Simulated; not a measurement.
The calculation used DFT PBE, scalar-relativistic, plane waves, PAW. All cells share a 420 eV cutoff and Γ-centred k meshes spaced about 0.3 Å⁻¹ or finer (0.25 for metals, 2π included). No spin polarisation in the final relaxations.

These are static total energies at zero pressure. All come from trial cells, and lower structures may exist.

Problem. These unrelaxed guesses for Be3Te are each relaxed within their symmetry. Order them by the energy at which they end, lowest first.
A.

```
Be Te
1.0
     3.99228    0.00000    0.00000
    -1.99614    3.45742    0.00000
     0.00000    0.00000    9.21737
Be Te
6 2
Cartesian
  1.9961 0.0000 0.0000
  -0.9981 1.7287 0.0000
  0.9981 1.7287 0.0000
  0.0000 0.0000 4.6087
  0.0000 0.0000 7.0383
  0.0000 0.0000 2.1791
  0.0000 2.3049 3.0893
  1.9961 1.1525 6.1281
```

B.

```
Be Te
1.0
     3.97000    0.00000    0.00000
    -1.98500    3.43812    0.00000
     0.00000    0.00000    9.30000
Be Te
6 2
Direct
  0.66667 0.00000 0.90300
  0.00000 0.33333 0.09700
  0.33333 0.33333 0.90300
  0.33333 0.00000 0.09700
  0.00000 0.66667 0.90300
  0.66667 0.66667 0.09700
  0.33333 0.66667 0.32000
  0.66667 0.33333 0.68000
```

C.

```
Be Te
1.0
     3.97000    0.00000    0.00000
    -1.98500    3.43812    0.00000
     0.00000    0.00000   12.80000
Be Te
9 3
Direct
  0.66667 0.33333 0.00000
  0.00000 0.66667 0.86700
  0.33333 0.33333 0.86700
  0.66667 0.00000 0.86700
  0.00000 0.33333 0.72700
  0.33333 0.00000 0.72700
  0.66667 0.66667 0.72700
  0.33333 0.66667 0.50700
  0.00000 0.00000 0.25300
  0.66667 0.33333 0.57000
  0.00000 0.00000 0.06300
  0.33333 0.66667 0.31700
```

Solution. C (ends in P3, 0 meV/atom), B (ends in P-3, 152 meV/atom), A (ends in P-3m1, 242 meV/atom).

Spin–orbit coupling, which can matter for Te, is left out. With atoms moved at random, P3 came back. Without a clear test, and held by symmetry: P-3 and P-3m1.

Some candidate types were left out of the draw beforehand, so a known form may be missing.

Cost: 6 of the runs behind this (PBE cell relaxation; inputs of 8 to 12 atoms) took 9.4 s to 5.2 min of wall time each (median 58 s), on one thread of Arm Neoverse V2. Launch command: `dft run input.yaml --threads 1 --pin off --max-ram 2560MiB --backend cpu --events-out ev --progress --plain --runs-dir out`. The hosts were shared, and the program was a development build.
